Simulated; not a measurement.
## Which arrangement of a defect in rocksalt LiF is lowest?

Calculated with an electronic-structure code (density functional theory, PAW, plane waves); no spin–orbit coupling unless a column names it. Supercell F32CLi32, charge −1, a = 8.015 Å, b = 8.015 Å, c = 8.015 Å, α = 90.00°, β = 90.00°, γ = 90.00°, the single k point (¼, ¼, ¼) without its symmetry partners. All starts hold the same atoms, so total energies compare directly. Each was relaxed with PBEsol in a fixed cell; other functionals are single points on PBEsol atoms.

Starts (places in fractions of the cell):
- start 1: C started on a F site and F started in the widest void, 1.74 Å apart on the ideal sites at (0.250, 0.500, 0.500; 0.125, 0.375, 0.375)
- start 2: C started in the widest void at (0.125, 0.375, 0.375)
- start 3: C started at a second open point at (0.375, 0.375, 0.375)
- start 4: C started on a Li site and Li started in the widest void, 1.74 Å apart on the ideal sites at (0.500, 0.500, 0.500; 0.375, 0.375, 0.375)
- start 5: C started midway between two neighbours at (0.375, 0.500, 0.500)
- start 6: an added C started as a split pair with a Li atom at (0.500, 0.500, 0.500)
- start 7: an added C started as a split pair with a F atom at (0.250, 0.500, 0.500)

Task: Which start is likely to end lowest, and by about how much?

Result: PBEsol: start 1, start 2, start 3, start 5, start 6, start 7 (one structure), by 1.20 eV over the next; HSE06: start 1, start 2, start 3, start 5, start 6, start 7 (one structure), by 1.02 eV over the next.

```tsv
start	PBEsol energy above the lowest (eV)	HSE06 energy above the lowest (eV)	moment (μB; PBEsol, HSE06)	nearest atoms at the end (Å)
start 1	0.02	0.02	1.0; 1.0	F 1.50, Li 1.99, Li 1.99, Li 2.04
start 2	0.00	0.00	1.0; 1.0	F 1.50, Li 1.99, Li 1.99, Li 2.04
start 3	0.00	0.00	1.0; 1.0	F 1.50, Li 1.99, Li 1.99, Li 2.04
start 4	1.20	1.02	3.0; 3.0	Li 1.95, Li 1.96, Li 1.97, Li 1.98
start 5	0.00	0.00	1.0; 1.0	F 1.51, Li 1.99, Li 1.99, Li 2.03
start 6	0.00	0.00	1.0; 1.0	F 1.50, Li 1.99, Li 1.99, Li 2.04
start 7	0.02	0.01	1.0; 1.0	F 1.50, Li 1.99, Li 1.99, Li 2.03
```

The functionals agree on the lowest. By HSE06 the Boltzmann weight of the second against the lowest is about 8e-06 at 1000 K, before site counts and vibrations. In start 2, start 3, start 4, start 6 an atom moved over 1.2 Å, so the end is another structure than the start's name says. The ends differ in spin, and semilocal functionals are unreliable for the order of spin states.

Nearest atoms count from the first placed atom, else from the first vacant site. Each end is a point of small forces, not tested as a minimum, and a lower structure may exist that no start reached.

Cost: 14 timed runs behind this (inputs of 65 atoms) took 12 s to 5.4 min of wall time each (median 2.2 min), on 7 to 8 threads of Arm Neoverse V2, plus one NVIDIA GB200 or GB300 GPU for 4 of the runs. Of these: PBEsol relaxation (5 runs), 12 s to 2.5 min each on 7 to 8 threads, plus one NVIDIA GB200 or GB300 GPU for 2 of the runs; HSE06 single point (7 runs), 13 s to 5.4 min each on 7 to 8 threads, plus one NVIDIA GB200 or GB300 GPU for 2 of the runs. Launch command of the longest: `dft run in.yaml --threads 7 --pin off --max-ram 13300MiB --runs-dir r --events-out ev --progress --plain`. This isn't a like-for-like benchmark. The hosts were shared, so the times are rough. The program was a development build.
